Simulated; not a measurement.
Computed with an electronic-structure code, DFT PBE, scalar-relativistic, plane waves, PAW. All cells share a 420 eV cutoff and Γ-centred k meshes spaced at most about 0.3 Å⁻¹ (about 0.25 or finer for metals, 2π included). No spin polarisation.

These are static total energies at zero pressure.

Two forms of BaBe4 were relaxed alike.

A.

```xyz
5
Lattice="0.0000 3.7068 5.6529 2.1490 0.0000 5.6529 2.1490 3.7068 0.0000" Properties=species:S:1:pos:R:3 pbc="T T T"
Ba    2.1490    3.7068    5.6529
Be    2.1490    3.7068    2.5988
Be    3.2235    5.5601    8.4793
Be    2.1490    3.7068    8.7070
Be    1.0745    1.8534    2.8264
```

B.

```xyz
5
Lattice="2.1507 1.2417 5.7844 -2.1507 1.2417 5.7844 0.0000 -2.4834 5.7844" Properties=species:S:1:pos:R:3 pbc="T T T"
Ba    0.0000    0.0000    0.0000
Be    0.0000    0.0000    8.6765
Be    0.0000   -1.2417    2.8922
Be    1.0753    0.6208    2.8922
Be   -1.0753    0.6208    2.8922
```

**Question.** Which form is favoured at zero pressure, and by what margin per atom?

**Answer.** A is lower, by 37 meV/atom. A has space group Fmmm (No. 69), 18.0 Å³/atom and no gap on its mesh; B has space group R-3m (No. 166), 18.5 Å³/atom and no gap. Counting all near atoms (those within 1.25 times the shortest distance at each site; a plus sign parts nearer from farther groups), A has Ba 2+12, Be 6 and B has Ba 6+6, Be 6. Even the lower one lies +0.16 eV/atom against the reference forms of the elements (uncorrected), so neither is stable at this level. Origin: A, invented, then shaken at random and relaxed again; B, invented.

Cells relaxed within their symmetry can be saddle points.
